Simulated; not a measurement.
Input

```yaml
crystal:
  lattice:
    - [3.3701425022, 0.0, 0.0]
    - [0.0, 3.3701425022, 0.0]
    - [0.0, 0.0, 3.3701425022]
  atoms:
    - { symbol: Pb, position: [0.0, 0.0, 0.0] }
hamiltonian:
  xc: revpbe
  pseudopotentials:
    kind: paw
    paw:
      Pb: "pseudopotentials/Pb.paw"
basis:
  ecutwfc: 420
  fft_grid_basis: typed
kpoints:
  mp_grid: { grid: [11, 11, 11], shift: [0, 0, 0] }
magnetization:
  spin_polarized: false
scf:
  occupations: { method: fermi_dirac, width: 0.1 }
  lower_state_search: "off"
output:
  stress: true
```

Terminal output

```
Engine: dft, aarch64-unknown-linux-gnu
Pseudopotentials: kind: paw
Pseudopotential: Pb, paw, valence charge 14, recommended cutoff 420 eV (normal) 
Functional definition: revPBE
  parameter kappa = 1.245
  parameter beta = 0.06672455060314922
  exchange = pbe_x(kappa = kappa, mu = beta*pi^2/3)
  correlation = pbe_c(beta = beta)
Crystal: 1 atoms, lattice volume = 38.278 Å³
Basis set: ecut = 420 eV, 739 PW (Γ)
Bands: 11, of which v1, the nominal top of the filled ones, is band 7 counted from 1 (6 counted from 0)
Symmetry: 48 space group operations
Space group: Pm-3m (ITA 221), of the structure as read, at distance tolerance 3.4e-5 Å
k-points: 56 of 1331
Non-local potential: Pb, projectors of the file, l = 0: 2, l = 1: 2, l = 2: 2, l = 3: 2
PAW form: soft (Blöchl's): semilocal exchange-correlation on the pseudo side does not see the compensation charge
PAW frozen core: Pb, regenerated for the run's functional, and the local potential with it (the file was generated under x = pbe(κ = 0.804, μ = 0.2195149727645171), c = pbe(β = 0.06672455060314922))
PAW one-centre angular grid: Pb, 590 points (default); XC on 64 Gauss nodes
Initial density: superposition of atomic densities (neutral atoms: chi_scale 0, normalization atom), corrected by the library's trained network
Initial wavefunctions: pseudopotential atomic-orbital guess
Functional: x = revpbe(κ = 1.245, μ = 0.2195149727645171), c = pbe(β = 0.06672455060314922)
SCF iter   1: F=—  HF=-11917.078462 eV  |F-HF|=—  |Δ(HF+E_count)|=         —  Δρ=1.42e-3  dr2=5.06e-4  ethr=1.77e-3  ⟨swp⟩=5.4  Hψ=3936  notcnv=0
SCF iter   2: F=—  HF=-11917.077832 eV  |F-HF|=—  |Δ(HF+E_count)|=   6.30e-4  Δρ=4.79e-4  dr2=5.96e-5  ethr=3.61e-6  ⟨swp⟩=2.0  Hψ=1404  notcnv=0
SCF iter   3: F=—  HF=-11917.077868 eV  |F-HF|=—  |Δ(HF+E_count)|=   3.52e-5  Δρ=9.51e-5  dr2=1.68e-6  ethr=4.26e-7  ⟨swp⟩=2.0  Hψ=990  notcnv=0
SCF iter   4: F=—  HF=-11917.077875 eV  |F-HF|=—  |Δ(HF+E_count)|=   7.91e-6  Δρ=2.92e-5  dr2=2.08e-7  ethr=1.20e-8  ⟨swp⟩=2.0  Hψ=1016  notcnv=0
iter 5 did not close the SCF: its close was put off for the readings that it lacked (scf_convergence_deferred on its scf_iter line)
SCF iter   5: F=-11917.077876 eV  HF=-11917.077876 eV  |F-HF|=3.11e-9  |Δ(HF+E_count)|=   1.26e-7  Δρ=4.14e-6  dr2=4.43e-9  ethr=1.48e-9  ⟨swp⟩=2.1  Hψ=968  notcnv=0
SCF iter   6: F=-11917.077876 eV  HF=-11917.077876 eV  |F-HF|=7.28e-11  |Δ(HF+E_count)|=   5.94e-9  Δρ=5.21e-7  dr2=1.56e-10  ethr=3.16e-11  ⟨swp⟩=1.7  Hψ=1896  notcnv=0
SCF 1 converged in 6 iterations: F = -11917.077876 eV  dr2 = 1.56e-10
SCF converged after 6 iterations
Free energy (F): -11917.077876 eV
Harris-Foulkes:  -11917.077876 eV  (|F-HF|=7.28e-11)
Internal energy: -11917.050355 eV  (E = F + TS)
E sigma→0 (E₀):  -11917.064116 eV
Entropy (-TS):   -0.027520 eV (-27.520 meV/atom)
Fermi energy:    7.686585 eV
--- Per-component energies (eV) ---
  E_band       = -78.779845
  E_kinetic    = 287.534313
  E_local      = -1209.075467  (includes V_loc(G=0)·N_el)
  E_nonlocal   = 349.481965
  E_hartree    = 479.939335
  E_xc         = -219.771402
  E_vxc        = -130.642220  (∫ρ·V_xc dr)
  E_paw        = -10417.165128  (= ΣΔE_a)
  E_vpaw       = -335.956676  (= ΣTr[D̂ρ^β])
  E_aug_tail   = 0.000047  (compensation charges beyond the density's cutoff)
  E_ewald      = -1188.049355
  E_core_change = 0.055338  (= ΣΔE_core)
  E_smearing   = -0.027520  (= −TS)
  E_closure    = 0.000000  (closes the sum)
  Σ components = -11917.077876   (vs F -11917.077876, Δ=0.00e0)
--- Stress (GPa, compression-positive) ---
       -1.968340       0.000000       0.000000
        0.000000      -1.968340       0.000000
        0.000000       0.000000      -1.968340
  P = ⅓ Tr σ = -1.9683 GPa (-19.683 kbar)
```

Timing: the revPBE equation of state behind this took 0.64 s of wall time on 2 threads of Arm Neoverse V2. The host was shared with other jobs. The program was a development build.
